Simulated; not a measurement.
An input:

```yaml
crystal:
  lattice:
    - [4.8518123112, 0.0, 0.0]
    - [-2.4259061556, 4.2017927159, 0.0]
    - [0.0, 0.0, 3.047461158]
  atoms:
    - { symbol: Sc, position: [1.0, 1.0, 0.0] }
    - { symbol: Sc, position: [0.3333333333, 0.6666666667, 0.5] }
    - { symbol: Sc, position: [0.6666666667, 0.3333333333, 0.5] }
hamiltonian:
  xc: pbesol
  pseudopotentials:
    kind: paw
    paw:
      Sc: "pseudopotentials/Sc.paw"
basis:
  ecutwfc: 420
  fft_grid_basis: typed
kpoints:
  mp_grid: { grid: [8, 8, 11], shift: [0, 0, 0] }
magnetization:
  spin_polarized: false
scf:
  occupations: { method: fermi_dirac, width: 0.1 }
  lower_state_search: "off"
output:
  stress: true
```

Terminal output

```
Warning: the record states the generating functional pbe (its physics header spells it `PBE`), which answers neither for hamiltonian.xc's functional nor for the pbesol family's — results may be inconsistent (PPs are generated against a specific XC)
Engine: dft, aarch64-unknown-linux-gnu
Pseudopotentials: kind: paw
Pseudopotential: Sc, paw, valence charge 11, recommended cutoff 420 eV (normal) 
Functional definition: PBEsol
  exchange = pbesol_x
  correlation = pbesol_c
Crystal: 3 atoms, lattice volume = 62.126 Å³
Basis set: ecut = 420 eV, 1193 PW (Γ)
Bands: 21, of which v1, the nominal top of the filled ones, is band 17 counted from 1 (16 counted from 0)
Symmetry: 24 space group operations
Space group: P6/mmm (ITA 191), of the structure as read, at distance tolerance 4.0e-5 Å
k-points: 60 of 704
Non-local potential: Sc, projectors of the file, l = 0: 3, l = 1: 2, l = 2: 3, l = 3: 1
PAW form: soft (Blöchl's): semilocal exchange-correlation on the pseudo side does not see the compensation charge
PAW frozen core: Sc, regenerated for the run's functional, and the local potential with it (the file was generated under x = pbe(κ = 0.804, μ = 0.2195149727645171), c = pbe(β = 0.06672455060314922))
PAW one-centre angular grid: Sc, 590 points (default); XC on 64 Gauss nodes
Initial density: superposition of atomic densities (neutral atoms: chi_scale 0, normalization atom), corrected by the library's trained network
Initial wavefunctions: pseudopotential atomic-orbital guess
Functional: x = pbesol(κ = 0.804, μ = 0.12345679012345678), c = pbesol(β = 0.046)
SCF iter   1: F=—  HF=-6333.824615 eV  |F-HF|=—  |Δ(HF+E_count)|=         —  Δρ=5.09e-3  dr2=1.30e-2  ethr=1.77e-3  ⟨swp⟩=3.9  Hψ=4485  notcnv=0
SCF iter   2: F=—  HF=-6333.822498 eV  |F-HF|=—  |Δ(HF+E_count)|=   2.12e-3  Δρ=2.72e-3  dr2=3.94e-3  ethr=3.93e-5  ⟨swp⟩=1.7  Hψ=2080  notcnv=0
SCF iter   3: F=—  HF=-6333.822234 eV  |F-HF|=—  |Δ(HF+E_count)|=   2.64e-4  Δρ=2.57e-4  dr2=2.82e-5  ethr=1.20e-5  ⟨swp⟩=2.4  Hψ=1838  notcnv=0
SCF iter   4: F=—  HF=-6333.822239 eV  |F-HF|=—  |Δ(HF+E_count)|=   5.38e-6  Δρ=6.29e-5  dr2=3.23e-6  ethr=8.54e-8  ⟨swp⟩=2.4  Hψ=2087  notcnv=0
iter 5 did not close the SCF: its close was put off for the readings that it lacked (scf_convergence_deferred on its scf_iter line)
SCF iter   5: F=-6333.822239 eV  HF=-6333.822239 eV  |F-HF|=4.62e-8  |Δ(HF+E_count)|=   2.57e-7  Δρ=7.72e-6  dr2=7.02e-8  ethr=9.79e-9  ⟨swp⟩=2.2  Hψ=1657  notcnv=0
SCF iter   6: F=-6333.822239 eV  HF=-6333.822239 eV  |F-HF|=2.00e-8  |Δ(HF+E_count)|=   3.33e-9  Δρ=3.68e-6  dr2=2.54e-8  ethr=2.13e-10  ⟨swp⟩=2.0  Hψ=3851  notcnv=0
SCF 1 converged in 6 iterations: F = -6333.822239 eV  dr2 = 2.54e-8
SCF converged after 6 iterations
Free energy (F): -6333.822239 eV
Harris-Foulkes:  -6333.822239 eV  (|F-HF|=2.00e-8)
Internal energy: -6333.652173 eV  (E = F + TS)
E sigma→0 (E₀):  -6333.737206 eV
Entropy (-TS):   -0.170066 eV (-56.689 meV/atom)
Fermi energy:    11.208739 eV
--- Per-component energies (eV) ---
  E_band       = -426.789646
  E_kinetic    = 789.843323
  E_local      = -2320.111747  (includes V_loc(G=0)·N_el)
  E_nonlocal   = 256.425391
  E_hartree    = 792.998474
  E_xc         = -312.202369
  E_vxc        = -388.606461  (∫ρ·V_xc dr)
  E_paw        = -2797.776286  (= ΣΔE_a)
  E_vpaw       = -350.335850  (= ΣTr[D̂ρ^β])
  E_aug_tail   = 0.000030  (compensation charges beyond the density's cutoff)
  E_ewald      = -2743.216064
  E_core_change = 0.387075  (= ΣΔE_core)
  E_smearing   = -0.170066  (= −TS)
  E_closure    = -0.000000  (closes the sum)
  Σ components = -6333.822239   (vs F -6333.822239, Δ=0.00e0)
--- Stress (GPa, compression-positive) ---
        8.591869       0.000000      -0.000000
       -0.000000       8.591869      -0.000000
       -0.000000      -0.000000       8.665732
  P = ⅓ Tr σ = 8.6165 GPa (86.165 kbar)
```

Timing: the PBEsol equation of state behind this (3 atoms in its input) took 1.8 s of wall time on 2 threads (processor not recorded). The program was a development build.
